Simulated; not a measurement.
All numbers below come from an electronic-structure code, DFT PBE, scalar-relativistic, plane waves, PAW. Settings: cutoff 420 eV, Γ-centred meshes spaced at most about 0.3 Å⁻¹, and about 0.25 Å⁻¹ or finer for metals (2π included), Gaussian smearing. No spin polarisation.

Each guess is relaxed in cell and atoms at zero pressure, on a coarse mesh first where it starts far from rest and then on a converged one. The steps can't lower the symmetry of the start, but it can rise. Energies are static (0 K, no zero-point motion).

Two unrelaxed guesses for Li3HfC2:

Guess 1.

```
Li Hf C
1.0
     4.98668    0.00000    0.00000
    -2.49334    4.31859    0.00000
     0.00000    0.00000    3.75795
Li Hf C
3 1 2
Direct
  0.50000 0.00000 0.50000
  0.50000 0.50000 0.50000
  0.00000 0.50000 0.50000
  0.00000 0.00000 0.00000
  0.66667 0.33333 0.00000
  0.33333 0.66667 0.00000
```

Guess 2.

```
Li Hf C
1.0
     5.06600    0.00000    0.00000
    -2.53300    4.38729    0.00000
     0.00000    0.00000    3.62077
Li Hf C
3 1 2
Direct
  0.50000 0.00000 0.50000
  0.00000 0.50000 0.50000
  0.50000 0.50000 0.50000
  0.00000 0.00000 0.50000
  0.33333 0.66667 0.50000
  0.66667 0.33333 0.50000
```

Question: Where do they end, and which end is lower?

Answer: Guess 1 ends lower, by 1.07 eV/atom. Guess 1: P6/mmm at 13.5 Å³/atom → P6/mmm at 10.2 Å³/atom; Guess 2: P6/mmm at 13.4 Å³/atom → P6/mmm at 15.6 Å³/atom. Counting C atoms around Hf and Li (those within 1.25 times the shortest such distance or 1.15 times the sum of covalent radii; a plus sign parts nearer from farther groups; the shortest distance is added where it is long for a bond), the end of guess 1 has Li 4, Hf 6 and the end of guess 2 has Li 2, Hf 6+12 from 3.7 Å. End of guess 1. Conventional cell: a = 4.410 Å, c = 3.641 Å. Around Li lie 4 Li at 2.21 Å, 4 C at 2.22 Å and 4 Hf at 2.86 Å; Hf has 6 C at 2.55 Å, 12 Li at 2.86 Å and 2 Hf at 3.64 Å; C is surrounded by 6 Li at 2.22 Å, 3 C at 2.55 Å and 3 Hf at 2.55 Å. End of guess 2. Conventional cell: a = 6.486 Å, c = 2.572 Å. Li has 2 C at 1.87 Å, 2 Li at 2.57 Å, 4 C at 3.18 Å, 4 Li at 3.24 Å and 2 Hf at 3.24 Å; Hf has 2 Hf at 2.57 Å and 6 Li at 3.24 Å; around C lie 3 Li at 1.87 Å.

Ends held by symmetry can be saddle points. Even the lowest of the cells shown lies +0.68 eV/atom against the elements. These runs have no spin–orbit coupling, which can matter for Hf. Some types were kept out of the candidates beforehand, so the set may lack a known form.
